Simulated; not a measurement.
TePd:

```
Pd Te
1.0
     4.03477    0.00000    0.00000
    -2.01739    3.49422    0.00000
     0.00000    0.00000    3.93774
Pd Te
1 1
Direct
  0.00000 0.00000 0.00000
  0.66667 0.33333 0.50000
```

Measurements of this composition are mostly on another form, of space group No. 194.

```yaml
Program: an electronic-structure code
Task: relaxation of cell and atoms
Functional: r2SCAN
Dispersion: D3(BJ)
Potentials_or_basis: built-in PAW
Cutoff: "500 eV (not typed: the program's choice for these potentials)"
k_mesh: 8 × 8 × 7
Occupations: fermi-dirac, width 0.05 eV
Spin: no spin polarisation
```

At the start: volume 27.76 Å³/atom.

Problem. How do energy, volume and symmetry change on relaxing?

Solution. It ends after 10 steps and the volume is 22.17 Å³/atom (-20.1 %); space group P-6m2 (No. 187, to 0.05 Å).

The path:
| step | energy change (eV) | largest force (eV/Å) | volume (Å³) |
| --- | --- | --- | --- |
| 1 | 0.0000 | 0.0000 | 55.52 |
| 2 | -0.4649 | 0.0000 | 49.25 |
| 3 | -0.6735 | 0.0000 | 44.22 |
| 4 | -0.7029 | 0.0000 | 43.28 |
| 5 | -0.7343 | 0.0000 | 43.64 |
| 6 | -0.7381 | 0.0000 | 44.57 |
| 7 | -0.7387 | 0.0000 | 44.36 |
| 8 | -0.7355 | 0.0000 | 44.36 |
| 9 | -0.7355 | 0.0000 | 44.35 |
| 10 | -0.7355 | 0.0000 | 44.35 |

Final structure:
```
Pd Te
1.0
     4.03848    0.00000    0.00000
    -2.01924    3.49743    0.00000
     0.00000    0.00000    3.13986
Pd Te
1 1
Direct
  0.00000 0.00000 0.00000
  0.66667 0.33333 0.50000
```

Caveat: the volume moved by over 15 %; the plane-wave basis is chosen anew once the cell has moved, so the energies of steps on either side of that aren't comparable; pairwise dispersion overbinds metals, which lowers pressure and volume; the PAW data sets come from PBE, with cores solved anew for the run's functional, which leaves a small shift of forces and pressure; the dispersion damping was fitted for another functional or another form of the correction.

Timing: the r2SCAN+D3(BJ) cell relaxation behind this (2 atoms in its input) took 77 s (wall time) on 2 threads of Arm Neoverse V1, with a peak memory of 0.46 GiB. Command: `dft run input.yaml --threads 2 --pin off --max-ram 5632MiB --backend cpu --events-out ev --progress --plain --runs-dir out`. The host was shared, so the time is rough. The program was a development build.
